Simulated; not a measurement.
Computed with an electronic-structure code, DFT PBE, scalar-relativistic, plane waves, PAW. Settings: cutoff 420 eV, Γ-centred meshes spaced at most about 0.3 Å⁻¹ (2π included), Gaussian smearing. No spin polarisation.

Temperature and zero-point effects are left out.

Two relaxed structures of Zn3CdTe4:

A.

```cif
data_structure
_symmetry_space_group_name_H-M 'P-43m'
_symmetry_Int_Tables_number 215
_cell_length_a 6.2876
_cell_length_b 6.2876
_cell_length_c 6.2876
_cell_angle_alpha 90.000
_cell_angle_beta 90.000
_cell_angle_gamma 90.000
_cell_volume 248.57
loop_
_atom_site_label
_atom_site_type_symbol
_atom_site_symmetry_multiplicity
_atom_site_Wyckoff_symbol
_atom_site_fract_x
_atom_site_fract_y
_atom_site_fract_z
_atom_site_occupancy
Zn1 Zn 3 d 0.50000 0.00000 0.00000 1
Cd1 Cd 1 b 0.50000 0.50000 0.50000 1
Te1 Te 4 e 0.75934 0.24066 0.75934 1
```

B.

```cif
data_structure
_symmetry_space_group_name_H-M 'P-4m2'
_symmetry_Int_Tables_number 115
_cell_length_a 4.4409
_cell_length_b 4.4409
_cell_length_c 12.6148
_cell_angle_alpha 90.000
_cell_angle_beta 90.000
_cell_angle_gamma 90.000
_cell_volume 248.78
loop_
_atom_site_label
_atom_site_type_symbol
_atom_site_symmetry_multiplicity
_atom_site_Wyckoff_symbol
_atom_site_fract_x
_atom_site_fract_y
_atom_site_fract_z
_atom_site_occupancy
Zn1 Zn 2 e 0.00000 0.00000 0.75958 1
Zn2 Zn 1 b 0.50000 0.50000 0.00000 1
Cd1 Cd 1 c 0.50000 0.50000 0.50000 1
Te1 Te 2 g 0.50000 0.00000 0.87982 1
Te2 Te 2 g 0.50000 0.00000 0.35990 1
```

Question: Which arrangement of the elements on these sites is preferred, and by what margin?

Answer: They are level within the accuracy (1 meV/atom apart, with B the lower in these runs). The two share one framework of sites and differ in which element sits where. A has Zn and Cd ordered on zinc blende sites, space group P-43m (No. 215), 31.1 Å³/atom and a gap of 0.89 eV on its mesh; B has Zn and Cd ordered on zinc blende sites, space group P-4m2 (No. 115), 31.1 Å³/atom and a gap of 0.88 eV. Counting Te atoms around Cd and Zn (those within 1.25 times the shortest such distance or 1.15 times the sum of covalent radii, 1.27 where that leaves under three), A and B both have Zn 4, Cd 4. In A, around Zn lie 4 Te at 2.69 Å; Cd is surrounded by 4 Te at 2.82 Å; Te has 3 Zn at 2.69 Å and 1 Cd at 2.82 Å. In B, Zn on a site of symmetry 2mm is surrounded by 4 Te at 2.68–2.69 Å; around Cd lie 4 Te at 2.84 Å; Te on its first site has 4 Zn at 2.69 Å; 2 more sites not described. Both come from invented guesses. Shaken at random and relaxed again, B came back. Checks on A: no imaginary mode at Γ (other wave vectors untested). Checks on B: phonons real on a 2×2×1 q mesh, imaginary between its points (to 13i cm⁻¹, which can come from the interpolation).

These runs have no spin–orbit coupling, which can matter for Te. Kohn–Sham gaps at this level usually fall short of measured ones. The missing spin–orbit coupling can work the other way here. Cells without such a test can be saddle points.
